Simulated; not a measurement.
# YbSb (rocksalt): zero-pressure volume and bulk modulus with BLYP, part 2 of 4

Aim: take the cell of YbSb (rocksalt) to zero pressure with BLYP with U = 6 eV on Yb 4f, then fit an equation of state.

DFT BLYP with U = 6 eV on Yb 4f, scalar-relativistic, plane waves, PAW. The steps go on from the part before.

## Step 4: Stepping to 32.056 Å³/atom

The input, input.yaml:

```yaml
crystal:
  lattice:
    - [0.0, 3.1766618075, 3.1766618075]
    - [3.1766618075, 0.0, 3.1766618075]
    - [3.1766618075, 3.1766618075, 0.0]
  atoms:
    - { symbol: Yb, position: [0.5, 0.5, 0.5], spin: 0.05 }
    - { symbol: Sb, position: [0.0, 0.0, 0.0] }
basis:
  ecutwfc: 420
  ecutrho_ratio: 4
kpoints:
  mp_grid: { grid: [8, 8, 8] }
hamiltonian:
  xc: blyp
  hubbard:
    sites:
      - { species: Yb, l: f, u_eff: 6.0, starting_ns: start.occupation_matrices }
    ns_hold: { iters: 6 }
scf:
  occupations: { method: gaussian, width: 0.05 }
  lower_state_search: "off"
output:
  forces: true
  stress: true
  eigenvalues: true
  populations: true
  hubbard: { sites: [{ species: Yb, l: f }] }
magnetization:
  spin_polarized: true
```

start.occupation_matrices holds the open shells' occupation matrices from the neighbouring geometry.

Command:

```console
$ dft run input.yaml --threads 4 --pin off --max-ram 6144MiB --backend cpu --events-out ev --progress --plain --runs-dir out
```

Standard output:

```text
Warning: RAYON_NUM_THREADS=4 ignored (pool sized by the plan → 4); use --threads N
Yb: projections on atomic orbitals take those of the free atom [Kr 4d10] 4f14 5s2 5p6 5d0 6s2, of charge +0.00 (hamiltonian.pseudopotentials.projection_atoms); the dataset's partial waves leave at most 1.5e-4 of an orbital's norm unspanned inside its sphere
Sb: projections on atomic orbitals take those of the free atom [Kr] 4d10 5s2 5p3, of charge +0.00 (hamiltonian.pseudopotentials.projection_atoms); the dataset's partial waves leave at most 3.6e-6 of an orbital's norm unspanned inside its sphere
hamiltonian.hubbard.sites[].starting_ns: atoms 0 take their starting occupation matrices from start.occupation_matrices, whose run converged (SHA-256 )
Engine: dft, aarch64-unknown-linux-gnu
Pseudopotentials: kind: paw
Pseudopotential: Yb, paw, valence charge 24, recommended cutoff 420 eV (normal), Yb.paw
Pseudopotential: Sb, paw, valence charge 15, recommended cutoff 420 eV (normal), Sb.paw
Functional definition: BLYP
  parameter beta = 0.0042
  parameter a = 0.04918
  parameter b = 0.132
  parameter c = 0.2533
  parameter d = 0.349
  exchange = b88_x(beta = beta)
  correlation = lyp_c(a = a, b = b, c = c, d = d)
Crystal: 2 atoms, lattice volume = 64.113 Å³
Basis set: ecut = 420 eV, 1243 PW (Γ), exchange–correlation on 64×64×64 points (8 copies of the dense FFT grid, shifted against one another)
Bands: 24, of which v1, the nominal top of the filled ones, is band 20 counted from 1 (19 counted from 0)
Symmetry: 48 space group operations
Space group: Fm-3m (ITA 225), of the structure as read, at distance tolerance 4.0e-5 Å
Magnetic group: BNS 225.116 (UNI 1618), of the structure as read, at distance tolerance 4.0e-5 Å
k-points: 29 of 512
Non-local potential: Yb, projectors of the file, l = 0: 3, l = 1: 2, l = 2: 2, l = 3: 3
Non-local potential: Sb, projectors of the file, l = 0: 2, l = 1: 2, l = 2: 2, l = 3: 2
PAW form: soft (Blöchl's): semilocal exchange-correlation on the pseudo side does not see the compensation charge
PAW frozen core: Yb, regenerated for the run's functional, and the local potential with it (the file was generated under x = pbe(κ = 0.804, μ = 0.2195149727645171), c = pbe(β = 0.06672455060314922))
PAW frozen core: Sb, regenerated for the run's functional, and the local potential with it (the file was generated under x = pbe(κ = 0.804, μ = 0.2195149727645171), c = pbe(β = 0.06672455060314922))
PAW one-centre angular grid: Yb, 590 points (default); XC on 64 Gauss nodes
PAW one-centre angular grid: Sb, 590 points (default); XC on 64 Gauss nodes
Initial density: superposition of atomic densities (chi_scale 0.1, normalization cell)
Starting moments: Σ|m| = 0.05 μB on 1 of 2 sites
Initial wavefunctions: pseudopotential atomic-orbital guess
Functional: x = b88, c = lyp
iter 1 solved again at ethr=1.80e-3 eV; its pass at ethr=3.10e-3 eV (dr2=7.02e-1 eV) is discarded
SCF iter   1: F=—  HF=-20320.843658 eV  |F-HF|=—  |Δ(HF+E_count)|=         —  Δρ=1.91e-2 (↑1.54e-2 ↓1.91e-2)  dr2=6.95e-1  dr2_m=2.57e-3  M=0.005 μB ∫|m|=0.005 μB  β_m=0.30  ethr=1.80e-3  ⟨swp⟩=1.0  Hψ=7902  notcnv=0
preconditioner: auto → Kerker (q_TF=auto, 2.511 Å⁻¹)  [metal: Δε(μ)=0.019 eV  Ē_g=16.734 eV  σ=0.050 eV  W_gap=0.21  n_scr=14 (ndim 8)  ℏωp=28.2 eV  f_vac=0.000  D(μ)=3.24/eV (n_scr^D=26)]
spin=Collinear: Kerker preconditioning applied to the charge; magnetization (m = ρ↑ − ρ↓) channel mixes plain (no charge-response kernel on spin).
SCF iter   2: F=—  HF=-20320.747207 eV  |F-HF|=—  |Δ(HF+E_count)|=   9.65e-2  Δρ=7.33e-3 (↑6.59e-3 ↓7.33e-3)  dr2=1.64e-1  dr2_m=1.17e-3  M=0.006 μB ∫|m|=0.006 μB  β_m=0.30  ethr=1.78e-3  ⟨swp⟩=3.1  Hψ=2556  notcnv=0
SCF iter   3: F=—  HF=-20320.741424 eV  |F-HF|=—  |Δ(HF+E_count)|=   5.78e-3  Δρ=8.79e-3 (↑7.12e-3 ↓8.79e-3)  dr2=1.81e-1  dr2_m=6.62e-4  M=0.004 μB ∫|m|=0.004 μB  β_m=0.30  ethr=4.22e-4  ⟨swp⟩=2.9  Hψ=3067  notcnv=0  defer=18
SCF iter   4: F=—  HF=-20320.710169 eV  |F-HF|=—  |Δ(HF+E_count)|=   3.13e-2  Δρ=4.90e-3 (↑4.90e-3 ↓3.65e-3)  dr2=3.21e-2  dr2_m=3.19e-4  M=0.003 μB ∫|m|=0.003 μB  β_m=0.30  ethr=4.22e-4  ⟨swp⟩=3.3  Hψ=2683  notcnv=0  defer=18
SCF iter   5: F=—  HF=-20320.718444 eV  |F-HF|=—  |Δ(HF+E_count)|=   8.27e-3  Δρ=2.59e-3 (↑2.59e-3 ↓1.73e-3)  dr2=7.81e-3  dr2_m=1.72e-4  M=0.003 μB ∫|m|=0.003 μB  β_m=0.30  ethr=8.23e-5  ⟨swp⟩=2.5  Hψ=2668  notcnv=0  defer=18
SCF iter   6: F=—  HF=-20320.724782 eV  |F-HF|=—  |Δ(HF+E_count)|=   6.34e-3  Δρ=2.60e-3 (↑2.60e-3 ↓1.87e-3)  dr2=1.18e-2  dr2_m=8.75e-5  M=0.002 μB ∫|m|=0.002 μB  β_m=0.30  ethr=2.00e-5  ⟨swp⟩=2.1  Hψ=2623  notcnv=0  defer=18
SCF iter   7: F=—  HF=-20320.723655 eV  |F-HF|=—  |Δ(HF+E_count)|=   1.13e-3  Δρ=1.69e-3 (↑1.69e-3 ↓1.16e-3)  dr2=4.84e-3  dr2_m=4.71e-5  M=0.002 μB ∫|m|=0.002 μB  β_m=0.30  ethr=2.00e-5  ⟨swp⟩=1.2  Hψ=1410  notcnv=0  defer=18
Mixer restart at iter 7: flushing history
SCF iter   8: F=—  HF=-20320.722978 eV  |F-HF|=—  |Δ(HF+E_count)|=         —  Δρ=7.80e-4 (↑4.17e-4 ↓7.80e-4)  dr2=5.31e-4  dr2_m=2.55e-5  M=0.002 μB ∫|m|=0.002 μB  β_m=0.30  ethr=1.24e-5  ⟨swp⟩=2.0  Hψ=2633  notcnv=0  defer=18
Mixer restart at iter 8: flushing history
spin-set hold released at iteration 8 (site moments contracting): the magnetisation degrees of freedom join the quasi-Newton model from the next iteration; the mixer history was flushed
SCF iter   9: F=—  HF=-20320.723230 eV  |F-HF|=—  |Δ(HF+E_count)|=   2.52e-4  Δρ=8.42e-4 (↑5.58e-4 ↓8.42e-4)  dr2=9.19e-4  dr2_m=1.35e-5  M=0.001 μB ∫|m|=0.001 μB  β_m=0.65  ethr=1.36e-6  ⟨swp⟩=2.3  Hψ=2654  notcnv=0  defer=18
SCF iter  10: F=—  HF=-20320.723504 eV  |F-HF|=—  |Δ(HF+E_count)|=   2.74e-4  Δρ=1.76e-4 (↑1.76e-4 ↓9.08e-5)  dr2=2.74e-5  dr2_m=1.76e-6  M=0.001 μB ∫|m|=0.001 μB  β_m=0.68  ethr=1.36e-6  ⟨swp⟩=2.1  Hψ=2198  notcnv=0  defer=18
SCF iter  11: F=—  HF=-20320.723268 eV  |F-HF|=—  |Δ(HF+E_count)|=   2.37e-4  Δρ=8.24e-5 (↑8.24e-5 ↓7.13e-5)  dr2=3.19e-5  dr2_m=3.96e-8  M=0.000 μB ∫|m|=0.000 μB  β_m=0.68  ethr=7.01e-8  ⟨swp⟩=3.0  Hψ=3035  notcnv=0  defer=18
SCF iter  12: F=—  HF=-20320.723292 eV  |F-HF|=—  |Δ(HF+E_count)|=   2.44e-5  Δρ=3.17e-5 (↑3.17e-5 ↓3.13e-5)  dr2=4.27e-6  dr2_m=1.41e-8  M=0.000 μB ∫|m|=0.000 μB  β_m=0.84  ethr=7.01e-8  ⟨swp⟩=2.0  Hψ=2412  notcnv=0  defer=18
SCF iter  13: F=—  HF=-20320.723296 eV  |F-HF|=—  |Δ(HF+E_count)|=   3.52e-6  Δρ=1.73e-5 (↑1.43e-5 ↓1.73e-5)  dr2=1.09e-6  dr2_m=4.21e-9  M=0.000 μB ∫|m|=0.000 μB  β_m=0.92  ethr=1.09e-8  ⟨swp⟩=2.0  Hψ=2422  notcnv=0  defer=18
iter 14 did not close the SCF: its close was put off for a magnetic moment that had not settled (scf_convergence_deferred on its scf_iter line)
SCF iter  14: F=-20320.723296 eV  HF=-20320.723296 eV  |F-HF|=4.06e-8  |Δ(HF+E_count)|=   6.98e-7  Δρ=4.03e-6 (↑4.03e-6 ↓3.96e-6)  dr2=6.85e-8  dr2_m=2.56e-10  M=0.000 μB ∫|m|=0.000 μB  β_m=0.96  ethr=2.56e-10  ⟨swp⟩=6.9  Hψ=7713  notcnv=0
SCF iter  15: F=-20320.723296 eV  HF=-20320.723296 eV  |F-HF|=8.11e-10  |Δ(HF+E_count)|=   6.61e-8  Δρ=9.69e-7 (↑8.14e-7 ↓9.69e-7)  dr2=2.56e-9  dr2_m=8.78e-12  M=-0.000 μB ∫|m|=0.000 μB  ethr=1.76e-10  ⟨swp⟩=3.4  Hψ=5538  notcnv=0
WARN: the starting moments were not kept: the SCF closed with an absolute magnetisation of 6.5e-6 μB, where they sum to 0.05 μB in size (1 site). That is at most 0.1 of that sum. Measured as dr2_m measures the in/out step, that magnetisation stands 3.4e-12 eV from none, at or under the dr2_threshold of 1.0e-7 eV: it is no larger than a step whose dr2_m would equal this threshold. The system may hold no moment; this SCF shows only that its start led to no more than that. To try another start: raise the starting moments (crystal.atoms[].spin, magnetization.per_species, magnetization.initial_magnetization, or on a non-collinear deck that types none of these the spinor_matrix: blocks that start its atoms; where the total moment is fixed, keep their sum and leave initial_magnetization as it is; typed ones take the place of any that the run laid by itself, positive ones on a crystal's lanthanoids without a Hubbard term where scf.initial_density.shell_occupations: [] is typed) or, if the notice of its spin-set hold's release reads "site moments contracting" or "site moments show no strong build", lengthen the hold (scf.mixing.spin_hold: { on: { confirm: 4 } }). Each may lead to a state that holds a moment. A second SCF, from the converged charge density, with the starting moments and any scf.initial_density.shell_occupations laid on it anew, would have followed, and was not run: the deck does not ask for one (magnetization.retry_lost_moments is false, the default). To let it run, set magnetization.retry_lost_moments: true and run the deck again, where that key's refused combinations let it; where memory then withholds it, that run's warning says so.
SCF 1 converged in 15 iterations: F = -20320.723296 eV  dr2 = 2.56e-9
SCF converged after 15 iterations
Magnetization: -0.0000 μB (19.5000 up, 19.5000 down)
Absolute magnetization: 0.0000 μB (∫|ρ↑−ρ↓|, with the PAW one-centre terms)
Spin contamination: 0.0000 ħ² per cell (⟨S²⟩ above its minimum at these occupations)
Per-site moments (μB) at R_I (Å): [(-1.0568831103699134e-6, 1.3103729955937502), (-3.0291538770431724e-6, 1.3103729955937502)]
Free energy (F): -20320.723296 eV
Harris-Foulkes:  -20320.723296 eV  (|F-HF|=8.11e-10)
Internal energy: -20320.719764 eV  (E = F + TS)
E sigma→0 (E₀):  -20320.721530 eV
Entropy (-TS):   -0.003532 eV (-1.766 meV/atom)
Fermi energy:    9.715370 eV
--- Per-component energies (eV) ---
  E_band       = -169.119293
  E_kinetic    = 562.420605
  E_local      = -8008.405047  (includes V_loc(G=0)·N_el)
  E_nonlocal   = 914.377947
  E_hartree    = 3538.702013
  E_xc         = -297.308731
  E_vxc        = -293.401995  (∫ρ·V_xc dr)
  E_hubbard    = 0.262609  (on-site DFT+U / exact-exchange correction)
  E_vhub       = -41.209717  (the Hubbard potential's part of the band-sum identity)
  E_paw        = -11979.782679  (= ΣΔE_a)
  E_vpaw       = -380.307951  (= ΣTr[D̂ρ^β])
  E_aug_tail   = 0.000001  (compensation charges beyond the density's cutoff)
  E_ewald      = -5050.931403
  E_core_change = -0.055079  (= ΣΔE_core)
  E_smearing   = -0.003532  (= −TS)
  E_closure    = 0.000000  (closes the sum)
  Σ components = -20320.723296   (vs F -20320.723296, Δ=0.00e0)
--- Specified on-site occupations, and those of the state reported ---
  electrons in the specified blocks: 13.8872 specified, 13.9116 found
  site 0 (l=f) ↓: largest change of an orbital's occupation 0.0028; electrons 6.9436 specified, 6.9558 found; spectral distance 0.0053
  site 0 (l=f) ↑: largest change of an orbital's occupation 0.0028; electrons 6.9436 specified, 6.9558 found; spectral distance 0.0053
--- Forces (eV/Å), atoms counted from 1 ---
  atom   1  Yb     0.00000000     0.00000000     0.00000000
  atom   2  Sb    -0.00000000     0.00000000    -0.00000000
  max |Σ_I F_I| component: 1.29e-28 eV/Å
--- Stress (GPa, compression-positive) ---
        2.211279      -0.000000      -0.000000
       -0.000000       2.211279      -0.000000
       -0.000000      -0.000000       2.211279
  P = ⅓ Tr σ = 2.2113 GPa (22.113 kbar)
--- Band table (eV; the first three rows and the last of 58) ---
  k-point 0 ↑: bands = ["-40.1164", "-17.7545", "-17.7545", "-17.7313", "-17.7313", "-17.7313", "-12.6132", "-12.6132", "-12.6132", "0.7015", "8.3232", "8.3232", "8.3232", "8.3909", "8.4559", "8.4559", "8.4559", "11.2046", "11.2046", "11.2046", "13.0026", "13.0026", "13.0026", "13.6561"]
  k-point 1 ↑: bands = ["-40.1163", "-17.7551", "-17.7551", "-17.7312", "-17.7310", "-17.7310", "-12.6224", "-12.6126", "-12.6126", "0.8385", "8.2790", "8.3349", "8.3349", "8.3963", "8.4488", "8.4488", "8.4562", "10.1151", "10.7327", "10.7327", "13.1278", "13.2605", "13.2605", "14.3879"]
  k-point 2 ↑: bands = ["-40.1159", "-17.7565", "-17.7565", "-17.7311", "-17.7304", "-17.7304", "-12.6442", "-12.6111", "-12.6111", "1.2075", "7.9623", "8.3718", "8.3718", "8.4076", "8.4323", "8.4323", "8.4571", "8.8515", "10.0082", "10.0082", "13.2692", "13.8241", "13.8241", "15.7224"]
  k-point 28 ↓: bands = ["-40.1152", "-17.7564", "-17.7540", "-17.7302", "-17.7302", "-17.7276", "-12.6484", "-12.6484", "-12.6293", "1.8876", "8.1057", "8.2673", "8.2673", "8.4460", "8.4480", "8.4480", "8.4872", "8.6029", "8.6029", "8.8014", "13.7602", "14.0684", "14.0684", "16.0197"]
Occupation matrices written to <dir>
--- Löwdin populations: 2 sites ---
  site symbol       q [e]    m [muB]
     0     Yb     24.0305    -0.0000
     1     Sb     14.9376    -0.0000
  spilling = 0.000820 (of n_electrons = 39.000000)
--- Occupation matrices: 1 shell (run DFT+U table (all-electron-ortho-atomic); ε = 1.86e-4) ---
  Yb0 f_4F: site group Oh (m-3m)
  Yb0 f_4F up     Tr n = 6.9558  λ = 0.989 0.989 0.989 0.997 0.997 0.997 0.999  [3× z3 0.33 (T1u 1.00) T1u(1.00) | 3× z(x2-y2) 0.33 (T2u 1.00) T2u(1.00) | xyz 1.00 (A2u 1.00) A2u(1.00)]
  Yb0 f_4F dn     Tr n = 6.9558  λ = 0.989 0.989 0.989 0.997 0.997 0.997 0.999  [3× z3 0.33 (T1u 1.00) T1u(1.00) | 3× z(x2-y2) 0.33 (T2u 1.00) T2u(1.00) | xyz 1.00 (A2u 1.00) A2u(1.00)]
  specified occupation → Yb0 f_4F up: matrix, ‖Δ‖_F = 0.0053, Tr Δ = -0.0122, displaced = 0.0061, d_λ = 0.0053; orbital distance = 0.0000
  specified occupation → Yb0 f_4F dn: matrix, ‖Δ‖_F = 0.0053, Tr Δ = -0.0122, displaced = 0.0061, d_λ = 0.0053; orbital distance = 0.0000
  Tr n, λ and their labels are of the run-group-symmetrised matrices; stabiliser: 96 of 96 elements of G0×{1,Θ} (closed), max defect 3.3e-7 at τ = 3.9e-5
```

Wall time 6.1 s (4 threads of Arm Neoverse N1, shared host); peak memory 0.47 GiB.

This gives: volume 32.056 Å³/atom, pressure 2.21 GPa, a metal on this mesh, no moment left.

## Step 5: Stepping to 34.210 Å³/atom

input.yaml: that of step 4 with these lines changed.

```diff
@@ -2,5 +2,5 @@
   lattice:
-    - [0.0, 3.1766618075, 3.1766618075]
-    - [3.1766618075, 0.0, 3.1766618075]
-    - [3.1766618075, 3.1766618075, 0.0]
+    - [0.0, 3.2462657582, 3.2462657582]
+    - [3.2462657582, 0.0, 3.2462657582]
+    - [3.2462657582, 3.2462657582, 0.0]
   atoms:
```

start.occupation_matrices holds the open shells' occupation matrices from the neighbouring geometry.

Command:

```console
$ dft run input.yaml --threads 4 --pin off --max-ram 6144MiB --backend cpu --events-out ev --progress --plain --runs-dir out
```

Standard output, shortened:

```text
Warning: RAYON_NUM_THREADS=4 ignored (pool sized by the plan → 4); use --threads N
Yb: projections on atomic orbitals take those of the free atom [Kr 4d10] 4f14 5s2 5p6 5d0 6s2, of charge +0.00 (hamiltonian.pseudopotentials.projection_atoms); the dataset's partial waves leave at most 1.5e-4 of an orbital's norm unspanned inside its sphere
Sb: projections on atomic orbitals take those of the free atom [Kr] 4d10 5s2 5p3, of charge +0.00 (hamiltonian.pseudopotentials.projection_atoms); the dataset's partial waves leave at most 3.6e-6 of an orbital's norm unspanned inside its sphere
[...]
WARN: the starting moments were not kept: the SCF closed with an absolute magnetisation of 2.2e-5 μB, where they sum to 0.05 μB in size (1 site). That is at most 0.1 of that sum. Measured as dr2_m measures the in/out step, that magnetisation stands 3.4e-11 eV from none, at or under the [...]
  Yb0 f_4F dn     Tr n = 6.9627  λ = 0.990 0.990 0.990 0.997 0.997 0.997 1.000  [3× z3 0.33 (T1u 1.00) T1u(1.00) | 3× z(x2-y2) 0.33 (T2u 1.00) T2u(1.00) | xyz 1.00 (A2u 1.00) A2u(1.00)]
  specified occupation → Yb0 f_4F up: matrix, ‖Δ‖_F = 0.0030, Tr Δ = -0.0068, displaced = 0.0034, d_λ = 0.0030; orbital distance = 0.0000
  specified occupation → Yb0 f_4F dn: matrix, ‖Δ‖_F = 0.0030, Tr Δ = -0.0068, displaced = 0.0034, d_λ = 0.0030; orbital distance = 0.0000
  Tr n, λ and their labels are of the run-group-symmetrised matrices; stabiliser: 96 of 96 elements of G0×{1,Θ} (closed), max defect 6.1e-7 at τ = 5.9e-6
```

Run time: 6.5 s. Hardware: 4 threads of Arm Neoverse N1, shared host; peak memory 0.48 GiB.

Result: volume 34.210 Å³/atom, pressure -0.09 GPa, metallic, no moment left.

## Step 6: Stepping to 34.110 Å³/atom

input.yaml: that of step 5 with these lines changed.

```diff
@@ -2,5 +2,5 @@
   lattice:
-    - [0.0, 3.2462657582, 3.2462657582]
-    - [3.2462657582, 0.0, 3.2462657582]
-    - [3.2462657582, 3.2462657582, 0.0]
+    - [0.0, 3.243100512, 3.243100512]
+    - [3.243100512, 0.0, 3.243100512]
+    - [3.243100512, 3.243100512, 0.0]
   atoms:
```

start.occupation_matrices holds the open shells' occupation matrices from the neighbouring geometry.

Command:

```console
$ dft run input.yaml --threads 4 --pin off --max-ram 6144MiB --backend cpu --events-out ev --progress --plain --runs-dir out
```

Standard output, shortened:

```text
Warning: RAYON_NUM_THREADS=4 ignored (pool sized by the plan → 4); use --threads N
Yb: projections on atomic orbitals take those of the free atom [Kr 4d10] 4f14 5s2 5p6 5d0 6s2, of charge +0.00 (hamiltonian.pseudopotentials.projection_atoms); the dataset's partial waves leave at most 1.5e-4 of an orbital's norm unspanned inside its sphere
Sb: projections on atomic orbitals take those of the free atom [Kr] 4d10 5s2 5p3, of charge +0.00 (hamiltonian.pseudopotentials.projection_atoms); the dataset's partial waves leave at most 3.6e-6 of an orbital's norm unspanned inside its sphere
[...]
WARN: the starting moments were not kept: the SCF closed with an absolute magnetisation of 4.2e-5 μB, where they sum to 0.05 μB in size (1 site). That is at most 0.1 of that sum. Measured as dr2_m measures the in/out step, that magnetisation stands 1.2e-10 eV from none, at or under the [...]
  Yb0 f_4F dn     Tr n = 6.9623  λ = 0.990 0.990 0.990 0.997 0.997 0.997 0.999  [3× z3 0.33 (T1u 1.00) T1u(1.00) | 3× z(x2-y2) 0.33 (T2u 1.00) T2u(1.00) | xyz 1.00 (A2u 1.00) A2u(1.00)]
  specified occupation → Yb0 f_4F up: matrix, ‖Δ‖_F = 0.0001, Tr Δ = +0.0003, displaced = 0.0002, d_λ = 0.0001; orbital distance = 0.0000
  specified occupation → Yb0 f_4F dn: matrix, ‖Δ‖_F = 0.0001, Tr Δ = +0.0003, displaced = 0.0002, d_λ = 0.0001; orbital distance = 0.0000
  Tr n, λ and their labels are of the run-group-symmetrised matrices; stabiliser: 96 of 96 elements of G0×{1,Θ} (closed), max defect 1.1e-6 at τ = 1.6e-5
```

Run time: 6.2 s. Hardware: 4 threads of Arm Neoverse N1, shared host; peak memory 0.48 GiB.

Result: volume 34.110 Å³/atom, pressure 0.00 GPa, a metal on this mesh, no moment left.

## Step 7: Volume × 0.98 of the new zero

input.yaml: that of step 6 with these lines changed.

```diff
@@ -2,5 +2,5 @@
   lattice:
-    - [0.0, 3.243100512, 3.243100512]
-    - [3.243100512, 0.0, 3.243100512]
-    - [3.243100512, 3.243100512, 0.0]
+    - [0.0, 3.2213340809, 3.2213340809]
+    - [3.2213340809, 0.0, 3.2213340809]
+    - [3.2213340809, 3.2213340809, 0.0]
   atoms:
```

The open shells start from the occupation matrices of the run at the neighbouring geometry (file start.occupation_matrices).

Command:

```console
$ dft run input.yaml --threads 4 --pin off --max-ram 6144MiB --backend cpu --events-out ev --progress --plain --runs-dir out
```

Standard output, shortened:

```text
Warning: RAYON_NUM_THREADS=4 ignored (pool sized by the plan → 4); use --threads N
Yb: projections on atomic orbitals take those of the free atom [Kr 4d10] 4f14 5s2 5p6 5d0 6s2, of charge +0.00 (hamiltonian.pseudopotentials.projection_atoms); the dataset's partial waves leave at most 1.5e-4 of an orbital's norm unspanned inside its sphere
Sb: projections on atomic orbitals take those of the free atom [Kr] 4d10 5s2 5p3, of charge +0.00 (hamiltonian.pseudopotentials.projection_atoms); the dataset's partial waves leave at most 3.6e-6 of an orbital's norm unspanned inside its sphere
[...]
WARN: the starting moments were not kept: the SCF closed with an absolute magnetisation of 7.4e-6 μB, where they sum to 0.05 μB in size (1 site). That is at most 0.1 of that sum. Measured as dr2_m measures the in/out step, that magnetisation stands 3.7e-12 eV from none, at or under the [...]
  Yb0 f_4F dn     Tr n = 6.9602  λ = 0.990 0.990 0.990 0.997 0.997 0.997 0.999  [3× z3 0.33 (T1u 1.00) T1u(1.00) | 3× z(x2-y2) 0.33 (T2u 1.00) T2u(1.00) | xyz 1.00 (A2u 1.00) A2u(1.00)]
  specified occupation → Yb0 f_4F up: matrix, ‖Δ‖_F = 0.0009, Tr Δ = +0.0021, displaced = 0.0011, d_λ = 0.0009; orbital distance = 0.0000
  specified occupation → Yb0 f_4F dn: matrix, ‖Δ‖_F = 0.0009, Tr Δ = +0.0021, displaced = 0.0011, d_λ = 0.0009; orbital distance = 0.0000
  Tr n, λ and their labels are of the run-group-symmetrised matrices; stabiliser: 96 of 96 elements of G0×{1,Θ} (closed), max defect 1.5e-7 at τ = 2.3e-5
```

Wall time 5.8 s (4 threads of Arm Neoverse N1, shared host); peak memory 0.47 GiB.

This gives: volume 33.428 Å³/atom, pressure 0.65 GPa, no gap, no moment left.

(Part 2 of 4 ends here.)
